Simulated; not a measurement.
Computed with DFT PBE, scalar-relativistic, plane waves, PAW. All cells share a 420 eV cutoff and Γ-centred k meshes spaced at most about 0.3 Å⁻¹ (2π included). No spin polarisation.

These are static total energies at zero pressure.

Problem. Which of these relaxed structures of Al5BP6 is the lowest in energy?
1.

```
Al B P
1.0
     6.53585    0.00000    0.00000
    -3.26793    5.66022    0.00000
     0.00000    0.00000    6.20227
Al B P
5 1 6
Cartesian
  4.4503 0.0000 0.0020
  1.0428 1.8062 0.0020
  -2.2251 3.8540 0.0020
  3.2679 1.8867 3.1041
  0.0000 3.7735 3.1041
  0.0000 0.0000 3.0903
  4.6297 0.0000 2.3934
  0.9531 1.6507 2.3934
  -2.3149 4.0095 2.3934
  0.0000 0.0000 5.1178
  3.2679 1.8867 5.4797
  0.0000 3.7735 5.4797
```

2.

```
Al B P
1.0
     3.79055    0.00000    0.00000
    -1.89528    3.28272    0.00000
     0.00000    0.00000   18.72887
Al B P
5 1 6
Direct
  0.33333 0.66667 0.01094
  0.66667 0.33333 0.83874
  0.00000 0.00000 0.66652
  0.33333 0.66667 0.49430
  0.66667 0.33333 0.32224
  0.00000 0.00000 0.16213
  0.33333 0.66667 0.88419
  0.66667 0.33333 0.71198
  0.00000 0.00000 0.53975
  0.33333 0.66667 0.36752
  0.66667 0.33333 0.19493
  0.00000 0.00000 0.05675
```

Solution. 1. The other, cell 2, lies 61 meV/atom higher. Forms: cell 1 P31m; cell 2 P3m1. Counting P atoms around Al and B (those within 1.25 times the shortest such distance or 1.15 times the sum of covalent radii; a plus sign parts nearer from farther groups): cell 1 has Al 4, B 4; cell 2 has Al 4, B 1+3. Both come from invented guesses. Shaken at random and relaxed again, cell 1 came back.

Cells without such a test can be saddle points. Some structure types and database cells were kept out of the candidates from the start, so a known form may be missing.
